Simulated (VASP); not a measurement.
# CoO with r2SCAN + rVV10: from relaxation to properties, part 3 of 10

Wanted: the relaxed cell of CoO and its properties. The start is a cell from a database of measured crystal structures.

VASP 6.6.1, plane waves and PAW; the level of theory is named at each step.

Still holding for the runs below: Oxides and halides of Co are often magnetic insulators, and a metal at this level, without U or exact exchange, may be an artefact.

So far. Step 2 (Magnetic order: ferromagnetic): The run ends ferromagnetic with a largest moment of 2.70 μB, and the mesh shows no gap. Step 3 (Magnetic order: antiferromagnetic, q = (0, 0, 1/2)): The energy lies -1.7 meV an atom from the first pattern. The run ends antiferromagnetic with a largest moment of 2.62 μB, and the mesh shows no gap.

## Step 4: Magnetic order: antiferromagnetic, q = (1/2, 1/2, 1/2)

Level of this step: r2SCAN with rVV10, spin-polarised from an antiferromagnetic start; plane waves and PAW (Co, O) (VASP).

Next, a pattern with opposite moments, which needs a doubled cell; q is given in the reciprocal vectors of the primitive cell.

The input, INCAR:

```
SYSTEM = CoO
PREC = Accurate
ENCUT = 520
EDIFF = 1E-06
NELM = 100
ISMEAR = 0
SIGMA = 0.05
LREAL = .FALSE.
ALGO = Normal
METAGGA = R2SCAN
LUSE_VDW = .TRUE.
IVDW_NL = 2
BPARAM = 11.95
CPARAM = 0.0093
LASPH = .TRUE.
NBANDS = 23
ISPIN = 2
MAGMOM = 2 -2 0 0
LMAXMIX = 4
LORBIT = 11
LWAVE = .FALSE.
LCHARG = .FALSE.
KPAR = 4
ISIF = 2
```

The input, POSCAR:

```
CoO
1.0
    0.0000000000      3.0160000000      0.0000000000
   -3.0160000000      0.0000000000      0.0000000000
    0.0000000000      0.0000000000      4.2144950754
Co O
2 2
Direct
    0.0000000000      0.0000000000      0.0000000000
    0.5000000000      0.5000000000      0.5000000000
    0.0000000000      0.0000000000      0.5000000000
    0.5000000000      0.5000000000      0.0000000000
```

The input, KPOINTS:

```
Automatic mesh
0
Gamma
7 7 5
0 0 0
```

The projector-augmented-wave data sets are Co and O (PBE family, release 64).

The run is started by

```bash
$ mpirun -np 4 vasp_std
```

The program printed:

```text
[... set-up lines as in an earlier step ...]
 entering main loop
       N       E                     dE             d eps       ncg     rms          rms(c)
Total rVV10 correction in eV:      0.7198899    33.1235526
Total rVV10 correction in eV:      0.7198899    33.1235526
Total rVV10 correction in eV:      0.7198899    33.1235526
Total rVV10 correction in eV:      0.7198899    33.1235526
DAV:   1     0.228159421486E+03    0.22816E+03   -0.14548E+04  2800   0.165E+03
DAV:   2    -0.267163144807E+02   -0.25488E+03   -0.23251E+03  2886   0.357E+02
DAV:   3    -0.518628310236E+02   -0.25147E+02   -0.23975E+02  3327   0.131E+02
DAV:   4    -0.524837716522E+02   -0.62094E+00   -0.61844E+00  3067   0.212E+01
DAV:   5    -0.525064935650E+02   -0.22722E-01   -0.22719E-01  4016   0.368E+00    0.244E+01
Total rVV10 correction in eV:      0.7155610    33.1235510
Total rVV10 correction in eV:      0.7155610    33.1235510
Total rVV10 correction in eV:      0.7155610    33.1235510
Total rVV10 correction in eV:      0.7155610    33.1235510
DAV:   6    -0.428781612523E+02    0.96283E+01   -0.56005E+01  3636   0.116E+02    0.289E+01
Total rVV10 correction in eV:      0.7242768    33.1235508
Total rVV10 correction in eV:      0.7242768    33.1235508
Total rVV10 correction in eV:      0.7242768    33.1235508
Total rVV10 correction in eV:      0.7242768    33.1235508
DAV:   7    -0.411636473623E+02    0.17145E+01   -0.20503E+01  3232   0.829E+01    0.120E+01
Total rVV10 correction in eV:      0.7357120    33.1235510
Total rVV10 correction in eV:      0.7357120    33.1235510
Total rVV10 correction in eV:      0.7357120    33.1235510
Total rVV10 correction in eV:      0.7357120    33.1235510
DAV:   8    -0.414199144740E+02   -0.25627E+00   -0.19546E+00  3242   0.122E+01    0.628E+00
Total rVV10 correction in eV:      0.7467788    33.1235512
Total rVV10 correction in eV:      0.7467788    33.1235512
Total rVV10 correction in eV:      0.7467788    33.1235512
Total rVV10 correction in eV:      0.7467788    33.1235512
DAV:   9    -0.414081090199E+02    0.11805E-01   -0.57380E-01  4294   0.112E+01    0.231E+00
Total rVV10 correction in eV:      0.7419644    33.1235512
Total rVV10 correction in eV:      0.7419644    33.1235512
Total rVV10 correction in eV:      0.7419644    33.1235512
Total rVV10 correction in eV:      0.7419644    33.1235512
DAV:  10    -0.414334568293E+02   -0.25348E-01   -0.13337E-01  3623   0.551E+00    0.126E+00
Total rVV10 correction in eV:      0.7399258    33.1235512
Total rVV10 correction in eV:      0.7399258    33.1235512
Total rVV10 correction in eV:      0.7399258    33.1235512
Total rVV10 correction in eV:      0.7399258    33.1235512
DAV:  11    -0.414306568861E+02    0.27999E-02   -0.45374E-02  4188   0.280E+00    0.627E-01
Total rVV10 correction in eV:      0.7411204    33.1235512
Total rVV10 correction in eV:      0.7411204    33.1235512
Total rVV10 correction in eV:      0.7411204    33.1235512
Total rVV10 correction in eV:      0.7411204    33.1235512
DAV:  12    -0.414330681673E+02   -0.24113E-02   -0.62894E-03  3213   0.827E-01    0.262E-01
Total rVV10 correction in eV:      0.7414748    33.1235512
Total rVV10 correction in eV:      0.7414748    33.1235512
Total rVV10 correction in eV:      0.7414748    33.1235512
Total rVV10 correction in eV:      0.7414748    33.1235512
DAV:  13    -0.414333362842E+02   -0.26812E-03   -0.61128E-04  3323   0.361E-01    0.165E-01
Total rVV10 correction in eV:      0.7420633    33.1235512
Total rVV10 correction in eV:      0.7420633    33.1235512
Total rVV10 correction in eV:      0.7420633    33.1235512
Total rVV10 correction in eV:      0.7420633    33.1235512
DAV:  14    -0.414340273140E+02   -0.69103E-03   -0.59563E-04  3510   0.281E-01    0.714E-02
Total rVV10 correction in eV:      0.7420615    33.1235512
Total rVV10 correction in eV:      0.7420615    33.1235512
Total rVV10 correction in eV:      0.7420615    33.1235512
Total rVV10 correction in eV:      0.7420615    33.1235512
DAV:  15    -0.414341271262E+02   -0.99812E-04   -0.55259E-05  3978   0.818E-02    0.897E-02
Total rVV10 correction in eV:      0.7420648    33.1235512
Total rVV10 correction in eV:      0.7420648    33.1235512
Total rVV10 correction in eV:      0.7420648    33.1235512
Total rVV10 correction in eV:      0.7420648    33.1235512
DAV:  16    -0.414341324454E+02   -0.53192E-05   -0.32468E-06  3017   0.178E-02    0.885E-02
Total rVV10 correction in eV:      0.7421068    33.1235512
Total rVV10 correction in eV:      0.7421068    33.1235512
Total rVV10 correction in eV:      0.7421068    33.1235512
Total rVV10 correction in eV:      0.7421068    33.1235512
DAV:  17    -0.414342009585E+02   -0.68513E-04   -0.25646E-05  3980   0.991E-02    0.677E-02
Total rVV10 correction in eV:      0.7421411    33.1235512
Total rVV10 correction in eV:      0.7421411    33.1235512
Total rVV10 correction in eV:      0.7421411    33.1235512
Total rVV10 correction in eV:      0.7421411    33.1235512
DAV:  18    -0.414343220175E+02   -0.12106E-03   -0.63048E-05  4076   0.168E-01    0.405E-02
Total rVV10 correction in eV:      0.7422035    33.1235512
Total rVV10 correction in eV:      0.7422035    33.1235512
Total rVV10 correction in eV:      0.7422035    33.1235512
Total rVV10 correction in eV:      0.7422035    33.1235512
DAV:  19    -0.414344687133E+02   -0.14670E-03   -0.17897E-04  4071   0.297E-01    0.163E-02
Total rVV10 correction in eV:      0.7422214    33.1235512
Total rVV10 correction in eV:      0.7422214    33.1235512
Total rVV10 correction in eV:      0.7422214    33.1235512
Total rVV10 correction in eV:      0.7422214    33.1235512
DAV:  20    -0.414344616044E+02    0.71089E-05   -0.52606E-05  3164   0.884E-02    0.805E-03
Total rVV10 correction in eV:      0.7422227    33.1235512
Total rVV10 correction in eV:      0.7422227    33.1235512
Total rVV10 correction in eV:      0.7422227    33.1235512
Total rVV10 correction in eV:      0.7422227    33.1235512
DAV:  21    -0.414344721965E+02   -0.10592E-04   -0.19848E-06  2540   0.249E-02    0.421E-03
Total rVV10 correction in eV:      0.7422314    33.1235512
Total rVV10 correction in eV:      0.7422314    33.1235512
Total rVV10 correction in eV:      0.7422314    33.1235512
Total rVV10 correction in eV:      0.7422314    33.1235512
DAV:  22    -0.414344754537E+02   -0.32571E-05   -0.73894E-07  1681   0.106E-02    0.166E-03
Total rVV10 correction in eV:      0.7422378    33.1235512
Total rVV10 correction in eV:      0.7422378    33.1235512
Total rVV10 correction in eV:      0.7422378    33.1235512
Total rVV10 correction in eV:      0.7422378    33.1235512
DAV:  23    -0.414344775689E+02   -0.21152E-05   -0.45449E-07  1870   0.820E-03    0.160E-03
Total rVV10 correction in eV:      0.7422395    33.1235512
Total rVV10 correction in eV:      0.7422395    33.1235512
Total rVV10 correction in eV:      0.7422395    33.1235512
Total rVV10 correction in eV:      0.7422395    33.1235512
DAV:  24    -0.414344784894E+02   -0.92047E-06   -0.25844E-07  1422   0.483E-03
Total rVV10 correction in eV:      0.7422402    33.1235512
Total rVV10 correction in eV:      0.7422402    33.1235512
Total rVV10 correction in eV:      0.7422402    33.1235512
Total rVV10 correction in eV:      0.7422402    33.1235512
Total rVV10 correction in eV:      0.7422391    33.1235512
Total rVV10 correction in eV:      0.7422391    33.1235512
Total rVV10 correction in eV:      0.7422391    33.1235512
Total rVV10 correction in eV:      0.7422391    33.1235512
   1 F= -.41434478E+02 E0= -.41432519E+02  d E =-.391817E-02  mag=    -0.0000
```

It took 64 s on 4 MPI ranks of Intel Xeon 6975P-C (Granite Rapids), shared host; peak memory 1 GiB.

From OUTCAR (step 4):

```text
  LATTYP: Found a simple tetragonal cell.
 ALAT       =     3.0160000000
 C/A-ratio  =     1.3973790038

The static configuration has the point symmetry D_4h.

 Found     30 irreducible k-points:

   k-points           NKPTS =     30   k-points in BZ     NKDIM =     30   number of bands    NBANDS=     23

   dimension x,y,z NGX =    24 NGY =   24 NGZ =   32
   dimension x,y,z NGXF=    48 NGYF=   48 NGZF=   64

   ENCUT  =  520.0 eV  38.22 Ry    6.18 a.u.   5.61  5.61  7.84*2*pi/ulx,y,z

   NELECT =      30.0000    total number of electrons

 E-fermi :   7.7869

 spin component 1
 k-point     1 :       0.0000    0.0000    0.0000
  band No.  band energies     occupation
    ...
     12       5.3177      1.00000
     13       5.3177      1.00000
     14       7.0447      1.00000
     15       7.2636      1.00000
     16       7.2636      1.00000
     17       8.5531      0.00000
     18       9.6290      0.00000
     19      10.3682      0.00000
     20      14.8157      0.00000
     21      18.9510      0.00000
    ...

 k-point     2 :       0.1429    0.0000    0.0000
  band No.  band energies     occupation
    ...
     12       5.3943      1.00000
     13       5.6870      1.00000
     14       7.2432      1.00000
     15       7.3220      1.00000
     16       7.4345      1.00000
     17       9.0495      0.00000
     18      10.3253      0.00000
     19      10.6877      0.00000
     20      15.4006      0.00000
     21      18.9147      0.00000
    ...

 k-point     3 :       0.2857    0.0000    0.0000
  band No.  band energies     occupation
    ...
     11       5.4468      1.00000
     12       6.0440      1.00000
     13       6.4846      1.00000
     14       7.1933      1.00000
     15       7.4588      1.00000
     16       8.1139      0.00000
     17      10.0459      0.00000
     18      10.5276      0.00000
     19      12.4079      0.00000
     20      16.7576      0.00000
    ...

 k-point     4 :       0.4286    0.0000    0.0000
  band No.  band energies     occupation
    ...
     11       5.5462      1.00000
     12       6.2344      1.00000
     13       7.1485      1.00000
     14       7.2311      1.00000
     15       7.5740      1.00000
     16       8.6470      0.00000
     17      10.5926      0.00000
     18      10.8033      0.00000
     19      14.2570      0.00000
     20      16.0990      0.00000
    ...

  Total       -2.5432349     -2.5432349      1.7362345      0.0000000      0.0000000      0.0000000
  in kB     -106.2891230   -106.2891230     72.5622482      0.0000000      0.0000000      0.0000000
  external PRESSURE =     -46.6719993 kB  Pullay stress =       0.0000000 kB

  energy-cutoff  :      520.00
  volume of cell :       38.34
      direct lattice vectors                 reciprocal lattice vectors
     0.000000000  3.016000000  0.000000000     0.000000000  0.331564987  0.000000000
    -3.016000000  0.000000000  0.000000000    -0.331564987  0.000000000  0.000000000
     0.000000000  0.000000000  4.214495075     0.000000000  0.000000000  0.237276348

 POSITION                                       TOTAL-FORCE (eV/Angst)
 -----------------------------------------------------------------------------------
      0.00000      0.00000      0.00000         0.000000     -0.000000     -0.000000
     -1.50800      1.50800      2.10725         0.000000     -0.000000     -0.000000
      0.00000      0.00000      2.10725         0.000000     -0.000000     -0.000000
     -1.50800      1.50800      0.00000        -0.000000      0.000000      0.000000
 -----------------------------------------------------------------------------------
    total drift:                                0.000000      0.000000     -0.000000

  FREE ENERGIE OF THE ION-ELECTRON SYSTEM (eV)
  ---------------------------------------------------
  free  energy   TOTEN  =       -41.4344784894 eV

  energy  without entropy=      -41.4305603146  energy(sigma->0) =      -41.43251940

 total charge
# of ion       s       p       d       tot
------------------------------------------
    1        0.299   0.371   7.127   7.796
    2        0.299   0.371   7.127   7.796
    3        1.557   3.470   0.000   5.027
    4        1.557   3.470   0.000   5.027
--------------------------------------------------
tot          3.711   7.682  14.253  25.647

 magnetization (x)
# of ion       s       p       d       tot
------------------------------------------
    1        0.030   0.026   2.537   2.593
    2       -0.030  -0.026  -2.537  -2.593
    3       -0.013  -0.151   0.000  -0.164
    4        0.013   0.151   0.000   0.164
--------------------------------------------------
tot          0.000  -0.000   0.000  -0.000

[... 1 part as in an earlier step ...]

[... 6 further parts left out ...]
```

The k-mesh is coarse for a metal. At this level the cell is under a tension of 4.7 GPa, so at these settings it is away from equilibrium.

This step gave:

* SCF cycles: 24
* irreducible k-points: 30
* symmetry operations: 16
* free energy (TOTEN): -41.43 eV
* energy at zero smearing: -41.43 eV
* Fermi energy: 7.787 eV
* pressure: -4.667 GPa

Spin moment in the PAW sphere by atom:

```csv
atom,spin moment in the PAW sphere (μB)
Co1,2.59
Co2,-2.59
O3,-0.16
O4,0.16
```

The energy lies +10.8 meV an atom from the first pattern. The run ends antiferromagnetic with a largest moment of 2.59 μB, and the mesh shows no gap.

(Continued in part 4 of 10.)

[Lines on the potential files, build, host, timing and source positions are cut from VASP's logs without a mark.]

[Logs are printed without paths, hosts, clocks, repeated set-up lines and the standing remarks that a program may print on its own settings, such as how far it seeks lower states.]

[Hosts, paths, dates, database ids (printed as entryN), source tags and the programs' standing remarks are cut or masked in the printed files.]

[A measured line is paired with the nearest computed mode of its activity, which favours agreement.]

[In band tables of VASP the shares of atoms and orbitals are scaled to a sum of 1 inside the atoms' spheres.]
